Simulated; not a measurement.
**Structures of Mo₃W: which is lowest?**

Plane-wave DFT with scalar-relativistic PAW potentials, cutoff 420 eV, Γ-centred meshes chosen by cell and gap, Gaussian smearing with energies taken to zero width. Every cell was relaxed (cell and atoms) in a run of its own, within the symmetry of its start. Functional: PBE.

Relaxed structures (starts from databases or built by putting these elements on another compound's sites):
A. I4/mmm, 4 atoms in the computed cell, a = 3.745 Å, c = 9.256 Å; sites (symmetry × multiplicity) Mo -4m2 × 4 + 4/mmm × 2, W 4/mmm × 2; start: built
B. Pm-3m, 4 atoms in the computed cell, a = 4.011 Å; sites (symmetry × multiplicity) Mo 4/mm.m × 3, W m-3m × 1; start: built
C. P6_3/mmc, 8 atoms in the computed cell, a = 4.534 Å, c = 7.683 Å; sites (symmetry × multiplicity) Mo -6m2 × 2 + 3m. × 4, W -6m2 × 2; start: built
D. Pm-3n, 8 atoms in the computed cell, a = 5.054 Å; sites (symmetry × multiplicity) Mo -4m.2 × 6, W m-3. × 2; start: built

Problem. Rank them by energy. Could pressure change the order?

Solution.
```csv
structure,group,E − E(lowest) (meV/atom),V (Å³/atom),gap on mesh (eV)
D,Pm-3n,0.0,16.13,0.00
A,I4/mmm,262,16.23,0.00
B,Pm-3m,357,16.13,0.00
C,P6_3/mmc,543,17.10,0.00
```

D is lowest, 262 meV/atom under A. The two lowest differ in volume by under 3 %, too little for a first-order estimate of what pressure does to that pair (other pairs aren't weighed here); with rigid cells even 3 % in favour of the higher one would need about 87 GPa. Other structures may lie lower than all of these, and vibrations aren't counted.

Spin-orbit coupling is left out, which matters for the bands of heavy elements.

Timing: 4 timed runs behind this (PBE cell relaxation; inputs of 4 to 8 atoms) took 43 s to 2.6 min of wall time each, on one thread of Arm Neoverse V2 or Intel Xeon 6975P-C (Granite Rapids). Launch command: `dft run input.yaml --threads 1 --pin off --max-ram 2560MiB --backend cpu --events-out ev --progress --plain --runs-dir out`. The hosts were shared with other jobs. The program was a development build.
